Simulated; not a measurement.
Level of theory: DFT PBE, scalar-relativistic, plane waves, PAW. Settings: cutoff 420 eV, Γ-centred meshes spaced at most about 0.3 Å⁻¹, and about 0.25 Å⁻¹ or finer for metals (2π included), Gaussian smearing. No spin polarisation.

All energies are static (0 K, no zero-point motion).

Compare these two cells of Cu₃O₂, each relaxed at this level.

A. Space group R-3m (No. 166), trigonal, a = 2.925 Å, c = 20.754 Å. Cu on a site of symmetry -3m is surrounded by 6 O at 2.10 Å; around Cu on a site of symmetry 3m lie 3 O at 2.12 Å; O has 6 Cu at 2.10–2.12 Å.

B. Space group R-3m (No. 166), trigonal, a = 5.926 Å, c = 6.587 Å. Around Cu lie 2 O at 1.82 Å; O has 3 Cu at 1.82 Å.

Question: Which would you expect to be lower, and how large is the difference?

Answer: B is lower, by 133 meV/atom. A has the anti-tetradymite type, space group R-3m (No. 166), 10.3 Å³/atom and no gap on its mesh; B has space group R-3m (No. 166), 13.4 Å³/atom and no gap. Counting O atoms around Cu (those within 1.25 times the shortest such distance or 1.15 times the sum of covalent radii; a slash parts the counts of unlike sites), A has Cu 3/6 and B has Cu 2. The lower one is the more open, so pressure narrows the difference. Both come from invented guesses.

In R-3m at 10.3 Å³/atom, R-3m at 13.4 Å³/atom an odd number of electrons in the primitive cell allows no gap without spin; a larger cell or a magnetic state could open one. A magnetic state wasn't ruled out in cells without spin, among them R-3m at 10.3 Å³/atom, R-3m at 13.4 Å³/atom. No Hubbard U is applied to the 3d shell of Cu. Cells relaxed within their symmetry can be saddle points.
